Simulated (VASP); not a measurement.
Here is a VASP 6.6.1 calculation.

INCAR

```
PREC = Accurate
ENCUT = 520
EDIFF = 1E-7
ISMEAR = 0
SIGMA = 0.1
LREAL = False
LASPH = True
NELM = 60
ALGO = Normal
ISIF = 3
LWAVE = False
LCHARG = False
GGA = PE
IBRION = 2
NSW = 80
EDIFFG = -0.002
PSTRESS = 750.0
```

File KPOINTS:

```
Automatic mesh
0
Gamma
  14 14 14
```

File POSCAR:

```
CdO                                     
1.0
    2.6721108528     -0.0000000000     -0.0000000000
    0.0000000000      2.6721108528     -0.0000000000
    0.0000000000     -0.0000000000      2.6721108528
  Cd              O             
     1     1
Direct
     0.0000000000000000    0.0000000000000000    0.0000000000000000
     0.5000000000000000    0.5000000000000000    0.5000000000000000
```

Potentials or basis: VASP PAW PBE potentials, release 64 (Cd, O).

Run with:

```console
$ cat potpaw_PBE.64/Cd/POTCAR potpaw_PBE.64/O/POTCAR > POTCAR
$ mpirun -np 1 vasp_std > vasp.out
```

Task: Estimate the band gap on the k mesh.

Result: None (metal or under the smearing width).

Final structure:
```cif
data_structure
_symmetry_space_group_name_H-M 'P 1'
_symmetry_Int_Tables_number 1
_cell_length_a 2.6721
_cell_length_b 2.6721
_cell_length_c 2.6721
_cell_angle_alpha 90.000
_cell_angle_beta 90.000
_cell_angle_gamma 90.000
_cell_volume 19.08
loop_
_atom_site_label
_atom_site_type_symbol
_atom_site_fract_x
_atom_site_fract_y
_atom_site_fract_z
_atom_site_occupancy
Cd1 Cd 0.00000 0.00000 0.00000 1
O1 O 0.50000 0.50000 0.50000 1
```

Caveat: the relaxation stopped at its first step, so nothing moved.

Time and hardware: the PBE cell relaxation behind this (2 atoms in its input) took 18 s (wall time) on one MPI rank of Intel Xeon Platinum 8259CL (Skylake/Cascade Lake). The host was shared, so the time is rough.
